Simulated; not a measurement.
# HfO2 with fluorine replacing O — gradients around a point defect

Defect: fluorine replacing O, cell charge +1, 24 atoms; a supercell of HfO2 (baddeleyite type, P2_1/c) built from a computed structure from the Materials Project (it need not be an observed phase), with the ions relaxed around the defect (PBE).

```
CELL_PARAMETERS angstrom
-0.87617 5.15064 5.20295
4.21801 0.00000 5.20295
5.09418 5.15064 0.00000
ATOMIC_POSITIONS crystal
Hf 0.43675 0.26378 0.01503
Hf 0.94353 0.76347 0.51337
Hf 0.50657 0.27763 0.45979
Hf 0.01476 0.77966 0.94434
Hf 0.05205 0.23852 0.48689
Hf 0.55835 0.74702 0.98145
Hf 0.99813 0.21668 0.05434
Hf 0.48468 0.72426 0.55295
F 0.64835 0.32968 0.09868
O 0.13782 0.84359 0.60266
O 0.10250 0.41603 0.13883
O 0.60080 0.91642 0.64061
O 0.85703 0.16050 0.39336
O 0.37098 0.64780 0.90280
O 0.40136 0.08635 0.35734
O 0.89289 0.58098 0.86594
O 0.30619 0.03690 0.03703
O 0.79836 0.53433 0.54094
O 0.04481 0.12265 0.80184
O 0.54200 0.61455 0.29869
O 0.19549 0.46672 0.45780
O 0.69838 0.97258 0.95735
O 0.44612 0.38109 0.70210
O 0.96209 0.87882 0.19587
```

Sites (sets of like atoms) are named by element and the number of their first atom in this list.

The defect sits at fractional position (0.6483, 0.3297, 0.0987).

Level of theory: DFT, r2SCAN, plane waves and PAW, scalar-relativistic, 500 eV cutoff, Γ-centred 3×3×3 k-points, Fermi–Dirac smearing 0.01 eV, cell charge +1.

C_Q = eQV_zz/h, which is 24.18 MHz for Q = 1 b and V_zz = 10²¹ V/m²; η = (V_xx − V_yy)/V_zz.

Moments used: Q(177Hf) = 3365 mb; Q(17O) = -25.58 mb. A dash for C_Q marks nuclei without such a moment.

The last gradient column comes from a run on the pure host: its own cell of 12 atoms at the same lattice, r2SCAN, 6×5×5 k-points, ions relaxed with PBE. Small differences can come from the two k-meshes.

(1) List the sites by distance from the defect with their parameters.

## Answers

(1) The run is not spin-polarised.

```tsv
site	atoms alike	distance (Å)	V_zz (10²¹ V/m²)	η	C_Q (MHz)	V_zz (η) in the pure host
F	1	0.00	2.53	0.83	–	O 1.13 (0.93)
Hf1	1	2.16	16.29	0.92	1325	12.44 (0.18)
Hf7	1	2.24	20.0	0.59	1631	12.44 (0.18)
Hf3	1	2.31	27.4	0.60	2231	12.44 (0.18)
Hf6	1	2.36	18.54	0.49	1509	12.44 (0.18)
O14	1	2.52	-1.04	0.76	0.644	1.13 (0.93)
O20	1	2.54	-2.09	0.50	1.29	-1.34 (0.79)
O15	1	2.60	1.09	0.48	-0.674	1.13 (0.93)
O16	1	2.60	-1.16	0.72	0.718	1.13 (0.93)
Hf5	1	4.29	14.82	0.14	1206	12.44 (0.18)
O10	1	5.01	-1.25	0.82	0.772	1.13 (0.93)
```

The nearest sites are listed, then the nearest (where missing) and the farthest of each element: 11 of 24 sites, with |V_zz| up to 14.65 on the others.

Against the pure host, among the host's own atoms, the gradient tensor moves most on Hf3 at 2.31 Å, by 21.1 along its most changed direction (V_zz from 12.44 to 27.4); on O10, the farthest listed (5.01 Å), it moves by 0.27. On Hf6, O14, O16 and O10 the largest value lies along another axis than in the host, so the two V_zz can't be compared directly.

The impurity has 4 Hf at 2.16–2.36 Å.

The defect repeats with the cell of 24 atoms, so it feels its images. Hf5 and O10 lie about as near to a second image as to the first, so V_zz and η there (zeros too) aren't those beside a lone defect. A uniform background compensates the cell's charge. Without spin–orbit coupling the gradients at and beside Hf can be off by some per cent, at some sites by more. The cell keeps the host's lattice, and with the defect in it the r2SCAN pressure is 6 GPa (in a charged cell this depends on the convention for the mean potential). Where η is near 1 the sign of V_zz means little.

The run took 4.1 min of wall time (4.1 min of CPU time) and 1.4 GiB at its peak, on 1 thread of Arm Neoverse V2 (aarch64; 8 cores open to the job, memory cap 3.0 GiB, no GPU), a shared host with a load of 0.2 a core.
